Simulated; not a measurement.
# Is this Ca₂Bi structure a true minimum?

The structure comes from a generated guess, relaxed at this level; another structure or a mixture of phases may lie lower.

These are results of DFT PBE, scalar-relativistic, plane waves, PAW, not measurements. Cutoff 420 eV; k points 10×10×10 on the computed 6-atom cell (Γ-centred); Gaussian smearing, width 0.10 eV; no spin polarisation.

The cell below (6 atoms, space group I4/mmm (No. 139)) is relaxed within its symmetry.

```
Ca Bi
1.0
    -2.43018    2.43018    8.51776
     2.43018   -2.43018    8.51776
     2.43018    2.43018   -8.51776
Ca Bi
4 2
Direct
  0.50000 0.00000 0.50000
  0.00000 0.50000 0.50000
  0.32645 0.32645 0.00000
  0.67355 0.67355 0.00000
  0.13667 0.13667 0.00000
  0.86333 0.86333 0.00000
```

For the test a repeat of it with 12 atoms (edges 6.87, 6.87, 9.18 Å) was strained at random (σ = 1.5 % a component), the atoms were moved at random (σ = 0.15 Å), and all was relaxed again on a coarse 4×4×4 mesh (in the run’s order of axes) with 0.20 eV smearing, with no symmetry imposed.

Spin–orbit coupling, which can matter for Bi, is left out.

**Question.** Does it come back?

**Answer.** It returns, within 1 meV/atom of the unmoved cell on that mesh and with the same symmetry when read at 0.1 Å (P1 at 0.01 Å, so small strains and shifts remain). No instability shows in this cell; modes of other wave vectors, which need another repeat, aren't tested.

Wall times, where recorded: PBE single point (12 atoms), 47 s; PBE cell relaxation (2 runs, 6 to 12 atoms), 2.1 to 9.4 min each. They ran on one thread of Intel Xeon Platinum 8175M (Skylake/Cascade Lake). Launch command: `dft run input.yaml --threads 1 --pin off --max-ram 2560MiB --backend cpu --events-out ev --progress --plain --runs-dir out`. The times give a sense of scale, and aren't a controlled comparison. The hosts were shared, and the program was a development build.
